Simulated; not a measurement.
These are results of DFT PBE, scalar-relativistic, plane waves, PAW, not measurements. Settings: cutoff 420 eV, Γ-centred meshes spaced at most about 0.3 Å⁻¹, and about 0.25 Å⁻¹ or finer for metals (2π included), Gaussian smearing. Spin is collinear in cells that carry moments; the others ran without spin or lost their moments.

Each guess is relaxed in cell and atoms at zero pressure, on a coarse mesh first where it starts far from rest and then on a converged one. The steps can't lower the symmetry of the start, but it can rise. Energies are static (0 K, no zero-point motion).

Two unrelaxed guesses for Li5C:

Guess 1.

```yaml
crystal:
  lattice:
    - [2.76961, 0.00000, 0.00000]
    - [-1.38480, 2.39855, 0.00000]
    - [0.00000, 0.00000, 13.85879]
  atoms:
    - { symbol: Li, position: [0.66667, 0.33333, 0.16976] }
    - { symbol: Li, position: [0.00000, 0.00000, 0.33337] }
    - { symbol: Li, position: [0.66667, 0.33333, 0.50000] }
    - { symbol: Li, position: [0.00000, 0.00000, 0.66663] }
    - { symbol: Li, position: [0.66667, 0.33333, 0.83024] }
    - { symbol: C, position: [0.00000, 0.00000, 0.00000] }
```

Guess 2.

```yaml
crystal:
  lattice:
    - [4.91419, 0.00000, 0.00000]
    - [-2.45710, 4.25582, 0.00000]
    - [0.00000, 0.00000, 4.00059]
  atoms:
    - { symbol: Li, position: [0.00000, 0.00000, 0.50000] }
    - { symbol: Li, position: [0.53113, 0.46887, 0.00000] }
    - { symbol: Li, position: [0.53113, 0.06227, 0.00000] }
    - { symbol: Li, position: [0.93773, 0.46887, 0.00000] }
    - { symbol: Li, position: [0.00000, 0.00000, 0.00000] }
    - { symbol: C, position: [0.33333, 0.66667, 0.00000] }
```

Task: Which guess leads to the lower structure, and by how much?

Result: Guess 1 ends lower, by 0.45 eV/atom. Guess 1: P-6m2 at 15.3 Å³/atom → P-6m2 at 15.6 Å³/atom; Guess 2: P-6m2 at 13.9 Å³/atom → P-6m2 at 28.0 Å³/atom. Counting Li atoms around C (those within 1.25 times the shortest such distance or 1.15 times the sum of covalent radii), the end of guess 1 has C 6 and the end of guess 2 has C 3. End of guess 1. Conventional cell: a = 2.904 Å, c = 12.850 Å. Li on a site of symmetry 3m has 3 C at 2.13 Å, 1 Li at 2.64 Å, 6 Li at 2.90 Å and 3 Li at 3.12 Å; Li on a second site of symmetry 3m is surrounded by 12 Li at 2.90–3.12 Å; C is surrounded by 6 Li at 2.13 Å; 1 more site not described. End of guess 2. Conventional cell: a = 5.950 Å, c = 5.477 Å. Li on a site of symmetry -6m2 is surrounded by 2 Li at 2.74 Å; Li on a site of symmetry mm2 is surrounded by 1 C at 1.88 Å, 2 Li at 2.70 Å and 2 Li at 2.98 Å; C is surrounded by 3 Li at 1.88 Å and 3 Li at 3.44 Å; 1 more site not described.

Ends held by symmetry can be saddle points. Even the lowest of the cells shown lies +0.51 eV/atom against the elements. Another magnetic order may lie lower. Some candidate types were left out of the draw beforehand, so a known form may be missing.
